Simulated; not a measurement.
Theory: DFT PBE, scalar-relativistic, plane waves, PAW. Cutoff 420 eV, Γ-centred meshes of about 0.25 Å⁻¹ or finer for metals and 0.3 Å⁻¹ for insulators (2π included), Gaussian smearing. No spin polarisation.

These relaxed cells of Ta5Cu all derive from the bcc lattice, more or less distorted, and differ in how Ta and Cu are arranged on its sites.

Cell 1.

```
Ta Cu
1.0
     1.69125   -2.28248    0.00000
     1.69125    2.28248    0.00000
     0.00000    0.00000   27.00230
Ta Cu
10 2
Direct
  0.25000 0.75000 0.19470
  0.75000 0.25000 0.10937
  0.75000 0.25000 0.45632
  0.25000 0.75000 0.36917
  0.75000 0.25000 0.28199
  0.75000 0.25000 0.80530
  0.25000 0.75000 0.89063
  0.25000 0.75000 0.54368
  0.25000 0.75000 0.71801
  0.75000 0.25000 0.63082
  0.25000 0.75000 0.03318
  0.75000 0.25000 0.96682
```

Cell 2.

```
Ta Cu
1.0
     3.30114    0.00000    0.00000
     0.00000    3.30114    0.00000
     0.00000    0.00000   19.07212
Ta Cu
10 2
Direct
  0.00000 0.50000 0.10869
  0.50000 0.00000 0.19313
  0.50000 0.00000 0.89131
  0.00000 0.50000 0.80687
  0.50000 0.00000 0.72067
  0.00000 0.50000 0.63118
  0.50000 0.00000 0.54364
  0.50000 0.00000 0.36882
  0.00000 0.50000 0.45636
  0.00000 0.50000 0.27933
  0.50000 0.00000 0.03283
  0.00000 0.50000 0.96717
```

Cell 3.

```
Ta Cu
1.0
     4.62452    0.00000    0.00000
    -2.31226    4.00495    0.00000
     0.00000    0.00000    5.62872
Ta Cu
5 1
Cartesian
  2.3123 1.3350 4.7333
  0.0000 2.6700 3.7285
  0.0000 2.6700 0.8954
  2.3123 1.3350 1.9003
  0.0000 0.0000 2.8144
  0.0000 0.0000 0.0000
```

Question: Which ordering is lowest in energy, and how far above it lie the others?

Answer: Cell 2 (P4/nmm) is lowest; cell 1 (Cmme) lies 33 meV/atom higher and cell 3 (P-3m1) lies 138 meV/atom higher. Cell 2, 17.3 Å³/atom, no gap on its mesh: Ta on its first site is surrounded by 5 Cu at 2.70–2.75 Å, 4 Ta at 2.84 Å and 5 Ta at 3.25–3.30 Å; around Ta on its second site lie 8 Ta at 2.84–2.86 Å, 1 Cu at 3.06 Å and 5 Ta at 3.30–3.35 Å; around Ta on its third site lie 8 Ta at 2.86–2.89 Å and 6 Ta at 3.25–3.38 Å; Cu has 4 Cu at 2.65 Å, 5 Ta at 2.70–2.75 Å, 1 Ta at 3.06 Å and 4 Cu at 3.30 Å; 2 more sites not described. Cell 1, 17.4 Å³/atom, no gap on its mesh: Ta on its first site has 8 Ta at 2.84–2.90 Å and 6 Ta at 3.24–3.38 Å; Ta on its second site is surrounded by 2 Cu at 2.66 Å, 6 Ta at 2.84–2.86 Å, 2 Cu at 3.07 Å and 4 Ta at 3.24–3.38 Å; around Ta on its third site lie 8 Ta at 2.84–2.90 Å and 6 Ta at 3.28–3.38 Å; Cu has 2 Cu at 2.46 Å, 2 Ta at 2.66 Å, 6 Cu at 2.84–2.90 Å and 2 Ta at 3.07 Å; 2 more sites not described. Cell 3, 17.4 Å³/atom, no gap on its mesh: around Ta on a site of symmetry 3m lie 5 Ta at 2.80–2.85 Å, 3 Cu at 2.82 Å and 6 Ta at 3.21–3.29 Å; Ta on a second site of symmetry 3m has 8 Ta at 2.80–2.85 Å, 3 Ta at 3.24 Å and 3 Cu at 3.28 Å; Ta on a site of symmetry -3m is surrounded by 2 Cu at 2.81 Å, 6 Ta at 2.82 Å and 6 Ta at 3.29 Å; around Cu lie 8 Ta at 2.81–2.82 Å and 6 Ta at 3.28 Å.

Spin–orbit coupling, which can matter for Ta, is left out. With atoms moved at random, cell 2 came back. Cell 1 and cell 3 had no clear such test and can be saddle points. Other orderings may lie lower. Some types were kept out of the candidates beforehand, so the set may lack a known form.

Run times: 3 of the runs behind this (PBE cell relaxation; inputs of 6 to 12 atoms) took 5.3 to 22 min of wall time each, on one thread of Intel Xeon at 2.5 GHz (Skylake/Cascade Lake). Launch command: `dft run input.yaml --threads 1 --pin off --max-ram 2560MiB --backend cpu --events-out ev --progress --plain --runs-dir out`. The hosts were shared, and the program was a development build.
